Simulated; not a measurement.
This Ti₅Si₂Te structure is the end of a relaxation. The cell was found from a proposed guess, not taken from experiment.

Computed with DFT PBE, scalar-relativistic, plane waves, PAW. Cutoff 420 eV, Γ-centred mesh, Gaussian smearing, no spin polarisation.

```
CELL_PARAMETERS angstrom
-3.29952 3.29952 6.05660
3.29952 -3.29952 6.05660
3.29952 3.29952 -6.05660
ATOMIC_POSITIONS crystal
Ti 0.02077 0.19442 0.50000
Ti 0.97923 0.80558 0.50000
Ti 0.30558 0.47923 0.50000
Ti 0.69442 0.52077 0.50000
Ti 0.19442 0.69442 0.17365
Ti 0.80558 0.30558 0.82635
Ti 0.47923 0.97923 0.17365
Ti 0.52077 0.02077 0.82635
Ti 0.50000 0.50000 0.00000
Ti 0.00000 0.00000 0.00000
Si 0.86767 0.36767 0.23534
Si 0.13233 0.63233 0.76466
Si 0.36767 0.13233 0.50000
Si 0.63233 0.86767 0.50000
Te 0.75000 0.75000 0.00000
Te 0.25000 0.25000 0.00000
```

Formation energies are uncorrected and refer to the elements' standard structures at the same level.

(1) Find its symmetry and describe it.

(2) What is its formation energy per atom?

(3) Is it a metal?

Results:

(1) I4/mcm (No. 140). Conventional cell: a = 6.599 Å, c = 12.113 Å. Ti on a site of symmetry m is surrounded by 3 Si at 2.57–2.61 Å, 2 Te at 2.79 Å and 4 Ti at 3.01–3.07 Å; Ti on a site of symmetry 4/m is surrounded by 4 Si at 2.58 Å, 8 Ti at 3.01 Å and 2 Te at 3.03 Å; Si is surrounded by 1 Si at 2.47 Å and 8 Ti at 2.57–2.61 Å; Te has 8 Ti at 2.79 Å and 2 Ti at 3.03 Å.

(2) −0.72 eV/atom. Whether it is stable depends on the other phases of the system, which aren't compared here.

(3) Yes, bands cross the Fermi level on the 8×8×8 mesh.

The last run used an 8×8×8 mesh for its 16-atom cell and Gaussian smearing of 0.10 eV. These runs have no spin–orbit coupling, which can matter for Te. The reference form of Te is held partly by dispersion forces, which this level lacks. Symmetry constrained the relaxation, so the result can be a saddle point.

Wall time of the runs with 16 atoms in the input, where recorded: PBE single point, 2.5 min; PBE cell relaxation (2 runs), 3 to 13 min each. They ran on one thread of Arm Neoverse V2. Launch command: `dft run input.yaml --threads 1 --pin off --max-ram 2560MiB --backend cpu --events-out ev --progress --plain --runs-dir out`. Each time covers all that its run computed. The hosts were shared, so the times are rough. The program was a development build.
